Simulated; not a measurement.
Is this structure of S2F stable?

Atoms and cell were relaxed at zero pressure (11.3 % in volume from the start). The relaxed cell:

```xyz
6
Lattice="7.2810 0.0000 0.0000 0.0000 7.2810 0.0000 0.0000 0.0000 2.2454" Properties=species:S:1:pos:R:3 pbc="T T T"
S     1.4438    1.4438    0.0000
S     2.1968    5.0843    1.1227
S     5.8373    5.8373    0.0000
S     5.0843    2.1968    1.1227
F     0.0000    0.0000    0.0000
F     3.6405    3.6405    1.1227
```

Space group P4_2/mnm (No. 136); conventional cell a = 7.281 Å, b = 7.281 Å, c = 2.245 Å, α = 90.00°, β = 90.00°, γ = 90.00°.

All energies were calculated with an electronic-structure code (r2SCAN; 500 eV; 6×6×10 Γ-centred mesh; fermi-dirac occupations of width 0.146 eV). Spin: none; no U, no spin-orbit coupling.

**Question.** What is its formation energy?

**Answer.** 0.367 eV an atom at 0 K against the elements' lowest computed crystals and the free molecules of gases, with no empirical correction.

**Question.** Does it lie on the convex hull?

**Answer.** Among the phases that we computed and relaxed alike, the lowest mixture with other formulas is 61 % S + 39 % SF₆ (shares of atoms). The cell lies 1112 meV an atom above it, so it would gain by splitting into them.

The start was: a known structure type with other elements put in, at an estimated volume. An invented cell need not be a known compound.

Caveats: differences under 20 meV an atom lie within the error of meshes and cutoff; the relaxation keeps the start's symmetry, so a distorted cell may lie lower; a metal without spin among anions, where moments or a distortion may lower the energy; no dispersion correction, which matters between weakly bound layers.

Timing: the run behind this (6 atoms in its input) took 4.4 min of wall time on 2 threads of Intel Xeon Platinum 8375C (Ice Lake), with a peak memory of 0.78 GiB. Command: `dft run input.yaml --threads 2 --pin off --max-ram 2560MiB --backend cpu --events-out ev --progress --plain --runs-dir out`. The host was shared, so the time is rough. The program was a development build.
